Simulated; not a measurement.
Theory: DFT PBE, scalar-relativistic, plane waves, PAW. Settings: cutoff 420 eV, Γ-centred meshes spaced at most about 0.3 Å⁻¹, and about 0.25 Å⁻¹ or finer for metals (2π included), Gaussian smearing. No spin polarisation.

All energies are static (0 K, no zero-point motion).

Two relaxed structures of CsTl:

A.

Space group P6_3/mmc (No. 194). a = 4.331 Å, b = 4.331 Å, c = 12.581 Å, α = 90.00°, β = 90.00°, γ = 120.00°
```csv
atom,site,symmetry,x,y,z
Cs,2a,-3m.,0.0000,0.0000,0.0000
Tl,2c,-6m2,0.3333,0.6667,0.2500
```

B.

Space group P6_3mc (No. 186). a = 4.284 Å, b = 4.284 Å, c = 13.627 Å, α = 90.00°, β = 90.00°, γ = 120.00°
| atom | site | symmetry | x | y | z |
| --- | --- | --- | --- | --- | --- |
| Cs | 2b | 3m. | 0.3333 | 0.6667 | 0.0525 |
| Tl | 2b | 3m. | 0.3333 | 0.6667 | 0.3296 |

**Question.** Which is lower in energy, and by how much?

**Answer.** A is lower, by 76 meV/atom. A has Cs and Tl ordered on dhcp sites, space group P6_3/mmc (No. 194), 51.1 Å³/atom and no gap on its mesh; B has space group P6_3mc (No. 186), 54.2 Å³/atom and no gap. Counting all near atoms (those within 1.25 times the shortest distance at each site), A has Cs 12, Tl 12 and B has Cs 10, Tl 10. The denser one is the lower, and pressure would at first widen the difference. Even the lower one lies +0.15 eV/atom against the reference forms of the elements (uncorrected), so neither is stable at this level. In A, around Cs lie 6 Tl at 4.02 Å and 6 Cs at 4.33 Å; around Tl lie 6 Cs at 4.02 Å and 6 Tl at 4.33 Å. In B, Cs has 4 Tl at 3.78–3.92 Å and 6 Cs at 4.28 Å; Tl is surrounded by 4 Cs at 3.78–3.92 Å and 6 Tl at 4.28 Å. Both come from invented guesses. The lowest form computed isn't among them: it has the caesium chloride type, space group Pm-3m (No. 221), 50.7 Å³/atom and lies 67 meV/atom below the best shown.

Spin–orbit coupling, which can matter for Tl, is left out. Cells relaxed within their symmetry can be saddle points. Some candidate types were left out of the draw beforehand, so a known form may be missing.
